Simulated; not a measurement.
Calculated with an electronic-structure code: Mg2H6Ru, relaxation

Input:

```yaml
crystal:
  lattice:
    - [0.0, 3.20457849, 3.20457849]
    - [3.20457849, 0.0, 3.20457849]
    - [3.20457849, 3.20457849, 0.0]
  atoms:
    - { symbol: H, position: [0.758, 0.242, 0.242] }
    - { symbol: H, position: [0.242, 0.758, 0.242] }
    - { symbol: H, position: [0.242, 0.758, 0.758] }
    - { symbol: H, position: [0.758, 0.242, 0.758] }
    - { symbol: H, position: [0.242, 0.242, 0.758] }
    - { symbol: H, position: [0.758, 0.758, 0.242] }
    - { symbol: Ru, position: [0.0, 0.0, 0.0] }
    - { symbol: Mg, position: [0.25, 0.25, 0.25] }
    - { symbol: Mg, position: [0.75, 0.75, 0.75] }
  symmetry: { tolerance: 0.0003 }
kpoints:
  mp_grid: { grid: [8, 8, 8], shift: [0, 0, 0] }
magnetization:
  spin_polarized: false
scf:
  occupations: { method: fermi_dirac }
  lower_state_search: "off"
hamiltonian:
  pseudopotentials: { kind: paw }
  xc: lda
basis:
  ecutwfc: 420
  fft_grid_basis: typed
relax:
  max_steps: 40
  cell: { p_target: 0.0 }
output:
  forces: true
  stress: true
  eigenvalues: true
  bader: true
  populations: true
  elf: true
  write_potential: true
  volumetric_format: npy
  dos:
    e_range: [-12, 8]
    de: 0.05
    projected: { site_lists: { H: [H], Mg: [Mg], Ru: [Ru] } }
checkpoint:
  read: saved_state
```

Run with:

```bash
dft run input.yaml --threads 2 --pin off --max-ram 3584MiB --backend cpu --events-out ev --progress --plain --runs-dir out
```

Origin of the cell: a known structure type with other elements, at an estimated volume, so it need not be a known compound.

The smearing width isn't typed, so it takes its default of 0.1 eV.

The saved state is a converged single point of the same cell.

Excerpt of the output:

```
Pseudopotentials: kind: paw
Pseudopotential: H, paw, valence charge 1, recommended cutoff 420 eV (normal), H.paw
Pseudopotential: Ru, paw, valence charge 16, recommended cutoff 420 eV (normal), Ru.paw
Pseudopotential: Mg, paw, valence charge 10, recommended cutoff 420 eV (normal), Mg.paw
Functional definition: SPW92
  exchange = slater_x
  correlation = pw_c
Crystal: 9 atoms, lattice volume = 65.818 Å³
Basis set: ecut = 420 eV, 1243 PW (Γ)
Bands: 30, of which v1, the nominal top of the filled ones, is band 21 counted from 1 (20 counted from 0)
Symmetry: 48 space group operations
Space group: Fm-3m (ITA 225), of the structure as read, at distance tolerance 1.2e-3 Å
k-points: 29 of 512
[… 8 lines left out …]
Initial density: read from a saved state, or passed on in memory by an earlier SCF of this step, an earlier step, the calling program or the single point that the run made first
Functional: x = slater, c = lda
SCF iter   1: F=—  HF=-9658.152936 eV  Δρ=1.64e-3  dr2=1.46e-3
SCF iter   2: F=—  HF=-9658.152880 eV  Δρ=6.86e-4  dr2=1.17e-4
SCF iter   3: F=—  HF=-9658.152922 eV  Δρ=1.62e-4  dr2=3.90e-6
SCF iter   4: F=—  HF=-9658.152927 eV  Δρ=2.13e-5  dr2=5.44e-8
SCF iter   5: F=-9658.152927 eV  HF=-9658.152927 eV  Δρ=1.55e-6  dr2=7.69e-10
SCF iter   6: F=-9658.152927 eV  HF=-9658.152927 eV  Δρ=1.72e-7  dr2=7.20e-12
relax step   1: F+E_penalty+E_count = -9658.152927 eV  Δ(F+E_penalty+E_count) = +0.000e0 eV  max|allowed force component| = 2.152e0 eV/Å  Δτ_max = 0.0000 Å  P = +18.266 GPa  Ω = 65.818 Å³  (6 SCF iters, accepted)
relax step   2: F+E_penalty+E_count = -9658.860414 eV  Δ(F+E_penalty+E_count) = -7.075e-1 eV  max|allowed force component| = 1.718e-2 eV/Å  Δτ_max = 0.0933 Å  P = +0.492 GPa  Ω = 68.695 Å³  e […]
relax step   3: F+E_penalty+E_count = -9658.858824 eV  Δ(F+E_penalty+E_count) = +1.590e-3 eV  max|allowed force component| = 1.487e-2 eV/Å  Δτ_max = 0.0088 Å  P = -0.631 GPa  Ω = 69.758 Å³  e […]
relax step   4: F+E_penalty+E_count = -9658.860834 eV  Δ(F+E_penalty+E_count) = -4.203e-4 eV  max|allowed force component| = 6.032e-4 eV/Å  Δτ_max = 0.0041 Å  P = -0.012 GPa  Ω = 69.173 Å³  e […]
relax step   5: F+E_penalty+E_count = -9658.864814 eV  Δ(F+E_penalty+E_count) = -3.980e-3 eV  max|allowed force component| = 6.723e-4 eV/Å  Δτ_max = 0.0000 Å  P = +0.027 GPa  Ω = 69.173 Å³  stress off target by 2.68e-2 GPa […]
SCF 5 converged in 8 iterations: F = -9658.864814 eV  dr2 = 5.28e-17
basis re-selected at this cell: Δ(F+E_penalty+E_count) = -3.980e-3 eV, ΔP = +0.038 GPa vs the last step (what re-selecting the basis moved, of the pressure what is left beyond the Pulay corre […]
SCF converged after 8 iterations
Free energy (F): -9658.864814 eV
Harris-Foulkes:  -9658.864814 eV  (|F-HF|=1.82e-12)
Internal energy: -9658.864813 eV  (E = F + TS)
E sigma→0 (E₀):  -9658.864813 eV
Entropy (-TS):   -0.000000 eV (-0.000 meV/atom)
Fermi energy:    8.605591 eV
--- Per-component energies (eV) ---
  E_band       = -920.463300
  E_kinetic    = 753.787299
  E_local      = -5270.051597  (includes V_loc(G=0)·N_el)
  E_nonlocal   = 546.754191
  E_hartree    = 1861.656529
  E_xc         = -304.442731
  E_vxc        = -388.644869  (∫ρ·V_xc dr)
  E_paw        = -3886.588843  (= ΣΔE_a)
  E_vpaw       = -285.614464  (= ΣTr[D̂ρ^β])
  E_aug_tail   = -0.006918  (compensation charges beyond the density's cutoff)
  E_ewald      = -3360.845386
  E_core_change = 0.872644  (= ΣΔE_core)
  E_smearing   = -0.000000  (= −TS)
  Σ components = -9658.864814   (vs F -9658.864814, Δ=0.00e0)
--- Forces (eV/Å), atoms counted from 1 ---
  atom   1  H     -0.000672     0.000000     0.000000
  atom   2  H      0.000000    -0.000672    -0.000000
  atom   3  H      0.000672    -0.000000     0.000000
  atom   4  H     -0.000000     0.000672    -0.000000
  atom   5  H      0.000000     0.000000    -0.000672
  atom   6  H     -0.000000    -0.000000     0.000672
  atom   7  Ru     0.000000     0.000000     0.000000
  atom   8  Mg    -0.000000    -0.000000    -0.000000
  atom   9  Mg     0.000000     0.000000     0.000000
  max |Σ_I F_I| component: 5.96e-19 eV/Å
--- Stress (GPa, compression-positive) ---
        0.026796       0.000000       0.000000
        0.000000       0.026796       0.000000
        0.000000       0.000000       0.026796
  P = ⅓ Tr σ = 0.0268 GPa (0.268 kbar)
--- Relaxed structure (4 steps of the walk, 3 accepted, 1 SCFs on fresh bases) ---
  F+E_penalty+E_count = -9658.864814 eV   max|allowed force component| = 6.723e-4 eV/Å   (the final SCF, on the basis selected at the relaxed cell)
  cell:  # Å, volume = 69.1734 Å³
    - [0.0, 3.258140, 3.258140]
    - [3.258140, 0.0, 3.258140]
    - [3.258140, 3.258140, 0.0]
  atoms:
    - { symbol: H, position: [0.744079, 0.255921, 0.255921] }
    - { symbol: H, position: [0.255921, 0.744079, 0.255921] }
    - { symbol: H, position: [0.255921, 0.744079, 0.744079] }
    - { symbol: H, position: [0.744079, 0.255921, 0.744079] }
    - { symbol: H, position: [0.255921, 0.255921, 0.744079] }
    - { symbol: H, position: [0.744079, 0.744079, 0.255921] }
    - { symbol: Ru, position: [-1.428e-18, 0.0, 0.0] }
    - { symbol: Mg, position: [0.25, 0.25, 0.25] }
    - { symbol: Mg, position: [0.750000, 0.750000, 0.750000] }
--- Löwdin populations: 9 sites ---
  site symbol       q [e]
     0      H      1.3258
     1      H      1.3258
     2      H      1.3258
     3      H      1.3258
     4      H      1.3258
     5      H      1.3258
     6     Ru     16.5263
     7     Mg      8.5723
     8     Mg      8.5723
  spilling = 0.008916 (of n_electrons = 42.000000)
--- Bader charges: 9 sites ---
  site symbol  charge [e]  shift [e]
     0      H     -0.4394     0.0007
     1      H     -0.4394     0.0007
     2      H     -0.4394     0.0007
     3      H     -0.4394     0.0007
     4      H     -0.4394     0.0007
     5      H     -0.4394     0.0007
     6     Ru     -0.6189     0.0040
     7     Mg      1.6277     0.0000
     8     Mg      1.6277     0.0000
  estimated error of the sums over rays = 4.6e-4 e
```

The starting structure.

Space group Fm-3m (No. 225); the run's cell has a = 4.532 Å, b = 4.532 Å, c = 4.532 Å, α = 60.00°, β = 60.00°, γ = 60.00°. Shortest distances: H–Ru 1.55 Å, H–H 2.19 Å, H–Mg 2.27 Å, Mg–Ru 2.78 Å, Mg–Mg 3.20 Å.

The relaxed structure.

Space group Fm-3m (No. 225); the run's cell has a = 4.608 Å, b = 4.608 Å, c = 4.608 Å, α = 60.00°, β = 60.00°, γ = 60.00°. Shortest distances: H–Ru 1.67 Å, H–H 2.25 Å, H–Mg 2.30 Å, Mg–Ru 2.82 Å, Mg–Mg 3.26 Å.

| Quantity | Value |
| --- | --- |
| Free energy lowered by | 79.1 meV/atom |
| Volume change | 5.10 % |
| Final pressure | 0.03 GPa |
| Relaxation steps listed | 5 |
| Formation energy (elements under the same functional, gases as molecules, uncorrected) | -0.499 eV/atom |
| Gap on the mesh | 2.99 eV |

Caveats: the relaxation held the start's symmetry, so the end may be a saddle point.

The run took 32 s on 2 threads of Intel(R) Xeon(R) Platinum 8488C (Sapphire Rapids), with other jobs on the host, peak memory 0.41 GiB, from a saved density.
